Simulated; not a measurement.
input.yaml

```yaml
crystal:
  lattice:
    - [5.8482009318, 0.0, 0.0]
    - [0.0, 5.8482009318, 0.0]
    - [0.0, 0.0, 5.8482009318]
  atoms:
    - { symbol: Sc, position: [0.0, 0.0, 0.0] }
    - { symbol: Sc, position: [0.5, 0.5, 0.5] }
    - { symbol: Sc, position: [0.25, 0.0, 0.5] }
    - { symbol: Sc, position: [0.75, 0.0, 0.5] }
    - { symbol: Sc, position: [0.5, 0.25, 0.0] }
    - { symbol: Sc, position: [0.5, 0.75, 0.0] }
    - { symbol: Sc, position: [0.0, 0.5, 0.25] }
    - { symbol: Sc, position: [0.0, 0.5, 0.75] }
hamiltonian:
  xc: lda
  pseudopotentials:
    kind: paw
    paw:
      Sc: "pseudopotentials/Sc.paw"
basis:
  ecutwfc: 420
  fft_grid_basis: typed
kpoints:
  mp_grid: { grid: [5, 5, 5], shift: [0, 0, 0] }
magnetization:
  spin_polarized: false
scf:
  occupations: { method: fermi_dirac, width: 0.1 }
relax:
  max_steps: 60
  f_tol: 0.01
  cell: {}
```

Terminal output

```
Warning: the record states the generating functional pbe (its physics header spells it `PBE`), which answers neither for hamiltonian.xc's functional nor for the lda family's — results may be inconsistent (PPs are generated against a specific XC)
Engine: dft, x86_64-unknown-linux-gnu
Pseudopotentials: kind: paw
Pseudopotential: Sc, paw, valence charge 11, recommended cutoff 420 eV (normal) 
Functional definition: SPW92
  exchange = slater_x
  correlation = pw_c
Crystal: 8 atoms, lattice volume = 200.017 Å³
Basis set: ecut = 420 eV, 3887 PW (Γ)
Bands: 53, of which v1, the nominal top of the filled ones, is band 44 counted from 1 (43 counted from 0)
Symmetry: 48 space group operations
Space group: Pm-3n (ITA 223), of the structure as read, at distance tolerance 5.8e-5 Å
k-points: 10 of 125
Non-local potential: Sc, projectors of the file, l = 0: 3, l = 1: 2, l = 2: 3, l = 3: 1
PAW form: soft (Blöchl's): semilocal exchange-correlation on the pseudo side does not see the compensation charge
PAW frozen core: Sc, regenerated for the run's functional, and the local potential with it (the file was generated under x = pbe(κ = 0.804, μ = 0.2195149727645171), c = pbe(β = 0.06672455060314922))
PAW one-centre angular grid: Sc, 590 points (default); XC on 64 Gauss nodes
Initial density: superposition of atomic densities (neutral atoms: chi_scale 0, normalization atom), corrected by the library's trained network
Initial wavefunctions: pseudopotential atomic-orbital guess
Functional: x = slater, c = lda
SCF iter   1: F=—  HF=-16710.288822 eV  |F-HF|=—  |Δ(HF+E_count)|=         —  Δρ=6.93e-3  dr2=1.33e-1  ethr=1.77e-3  ⟨swp⟩=6.1  Hψ=2116  notcnv=0
SCF iter   2: F=—  HF=-16710.280745 eV  |F-HF|=—  |Δ(HF+E_count)|=   8.08e-3  Δρ=3.23e-3  dr2=2.51e-2  ethr=1.51e-4  ⟨swp⟩=1.7  Hψ=627  notcnv=0
SCF iter   3: F=—  HF=-16710.277437 eV  |F-HF|=—  |Δ(HF+E_count)|=   3.31e-3  Δρ=7.29e-4  dr2=1.47e-3  ethr=2.85e-5  ⟨swp⟩=2.0  Hψ=652  notcnv=0
SCF iter   4: F=—  HF=-16710.277239 eV  |F-HF|=—  |Δ(HF+E_count)|=   1.98e-4  Δρ=2.53e-4  dr2=1.72e-4  ethr=1.67e-6  ⟨swp⟩=2.1  Hψ=678  notcnv=0
SCF iter   5: F=—  HF=-16710.277205 eV  |F-HF|=—  |Δ(HF+E_count)|=   3.37e-5  Δρ=4.85e-5  dr2=5.74e-6  ethr=1.96e-7  ⟨swp⟩=2.0  Hψ=632  notcnv=0
SCF iter   6: F=—  HF=-16710.277201 eV  |F-HF|=—  |Δ(HF+E_count)|=   3.61e-6  Δρ=9.59e-6  dr2=2.26e-7  ethr=6.52e-9  ⟨swp⟩=3.0  Hψ=1140  notcnv=0
SCF iter   7: F=-16710.277201 eV  HF=-16710.277201 eV  |F-HF|=5.53e-9  |Δ(HF+E_count)|=  1.53e-10  Δρ=2.34e-6  dr2=1.13e-8  ethr=1.14e-10  ⟨swp⟩=3.5  Hψ=1563  notcnv=0
SCF 1 converged in 7 iterations: F = -16710.277201 eV  dr2 = 1.13e-8
relax step   1: F+E_penalty+E_count = -16710.27720134 eV  Δ(F+E_penalty+E_count) = +0.000e0 eV  max|allowed force component| = 7.373e-18 eV/Å  Δτ_max = 0.0000 Å  P = -3.448 GPa  Ω = 200.017 Å³  (7 SCF iters, dr2 threshold 1.00e-7 eV, accepted)
...
  atom   2  Sc    -0.00000000     0.00000000    -0.00000000
  atom   3  Sc    -0.00000000    -0.00000000     0.00000000
  atom   4  Sc     0.00000000     0.00000000     0.00000000
  atom   5  Sc     0.00000000     0.00000000     0.00000000
  atom   6  Sc    -0.00000000    -0.00000000    -0.00000000
  atom   7  Sc     0.00000000    -0.00000000    -0.00000000
  atom   8  Sc    -0.00000000     0.00000000     0.00000000
  max |Σ_I F_I| component: 4.92e-18 eV/Å
--- Stress (GPa, compression-positive) ---
       -0.002363       0.000000      -0.000000
        0.000000      -0.002363       0.000000
       -0.000000       0.000000      -0.002363
  P = ⅓ Tr σ = -0.0024 GPa (-0.024 kbar)
--- Band table (eV; the first three rows and the last of 10) ---
  k-point 0: bands = ["-39.1138", "-39.0738", "-39.0738", "-38.9852", "-38.9852", "-38.9852", "-38.9439", "-38.9303", "-18.3740", "-18.3740", "-18.3133", "-18.1710", "-18.1710", "-18.1710", "-18.0376", "-18.0376", "-18.0376", "-17.9321", "-17.9321", "-17.9321", "-17.8907", "-17.8907", "-17.8907", "-17.7879", "-17.7879", "-17.7879", "-17.7856", "-17.7856", "-17.7856", "-17.6348", "-17.6348", "-17.6348", "4.4723", "7.8609", "7.8609", "8.1122", "8.9511", "8.9511", "8.9511", "9.1779", "9.1779", "9.1779", "9.3629", "9.3629", "9.3629", "9.6560", "9.6560", "9.6560", "9.7255", "10.0245", "10.0245", "10.1905", "10.9755"]
  k-point 1: bands = ["-39.1077", "-39.0758", "-39.0674", "-38.9958", "-38.9852", "-38.9852", "-38.9424", "-38.9319", "-18.3778", "-18.3538", "-18.2784", "-18.1662", "-18.1662", "-18.1364", "-18.0543", "-18.0543", "-18.0113", "-17.9282", "-17.9213", "-17.9213", "-17.9012", "-17.9012", "-17.8947", "-17.8206", "-17.8033", "-17.7818", "-17.7818", "-17.7788", "-17.7788", "-17.7037", "-17.6360", "-17.6360", "4.6954", "7.3094", "7.9768", "8.0186", "8.7370", "8.7370", "9.1456", "9.1456", "9.2759", "9.2908", "9.3964", "9.4108", "9.6495", "9.6495", "9.7514", "9.7514", "9.8619", "10.0146", "10.0358", "10.2297", "10.9819"]
  k-point 2: bands = ["-39.0944", "-39.0825", "-39.0484", "-39.0209", "-38.9852", "-38.9852", "-38.9395", "-38.9357", "-18.3778", "-18.3649", "-18.1590", "-18.1590", "-18.1170", "-18.0727", "-18.0727", "-18.0474", "-17.9763", "-17.9337", "-17.9337", "-17.9179", "-17.9142", "-17.9051", "-17.8940", "-17.8940", "-17.8542", "-17.8446", "-17.7749", "-17.7749", "-17.7670", "-17.7670", "-17.6379", "-17.6379", "5.3292", "6.2682", "8.0137", "8.1619", "8.5563", "8.5563", "9.0889", "9.0889", "9.1999", "9.5505", "9.6253", "9.7707", "9.7859", "9.8299", "9.8771", "9.8771", "9.9267", "10.0162", "10.0162", "10.1972", "11.0109"]
  k-point 9: bands = ["-39.0542", "-39.0477", "-39.0477", "-39.0199", "-39.0199", "-39.0183", "-38.9430", "-38.9427", "-18.1726", "-18.1726", "-18.1673", "-18.0688", "-18.0688", "-18.0628", "-18.0492", "-18.0099", "-17.9648", "-17.9648", "-17.9630", "-17.9159", "-17.9159", "-17.9113", "-17.9113", "-17.8919", "-17.8919", "-17.8820", "-17.8170", "-17.8140", "-17.8140", "-17.8057", "-17.7975", "-17.7975", "6.7877", "7.4709", "7.4709", "7.4927", "7.9728", "7.9728", "8.0547", "8.3461", "9.6745", "9.6745", "9.7120", "9.7120", "10.0422", "10.0422", "10.1458", "10.2081", "10.2396", "10.2396", "10.3467", "10.5424", "10.6434"]
--- Relaxed structure (4 steps of the walk, 4 accepted, 1 SCFs on fresh bases) ---
  F+E_penalty+E_count = -16710.43155807 eV   max|allowed force component| = 2.909e-17 eV/Å   (the final SCF, on the basis selected at the relaxed cell)
  cell:  # Å, volume = 186.3441 Å³
    - [5.711785348041674, 2.5739251235925244e-33, 1.925929944387236e-33]
    - [2.052319096987648e-33, 5.711785348041674, 0.0]
    - [1.3481509610710653e-33, 0.0, 5.711785348041674]
  atoms:
    - { symbol: Sc, position: [1.1642515064931694e-34, 3.250320489560601e-35, -4.5881832768203714e-36] }
    - { symbol: Sc, position: [0.49999999999999994, 0.49999999999999994, 0.49999999999999994] }
    - { symbol: Sc, position: [0.24999999999999997, 6.183327369322406e-35, 0.49999999999999994] }
    - { symbol: Sc, position: [0.75, 5.651612671821717e-35, 0.49999999999999994] }
    - { symbol: Sc, position: [0.49999999999999994, 0.24999999999999997, -4.588183276820378e-36] }
    - { symbol: Sc, position: [0.49999999999999994, 0.75, 2.2726515296399762e-36] }
    - { symbol: Sc, position: [-1.2730600585018773e-34, 0.49999999999999994, 0.24999999999999997] }
    - { symbol: Sc, position: [-1.4994676071150703e-34, 0.49999999999999994, 0.75] }
```

Run time: the run behind this (8 atoms in its input) took 25 s on 2 threads (processor not recorded). The program was a development build.
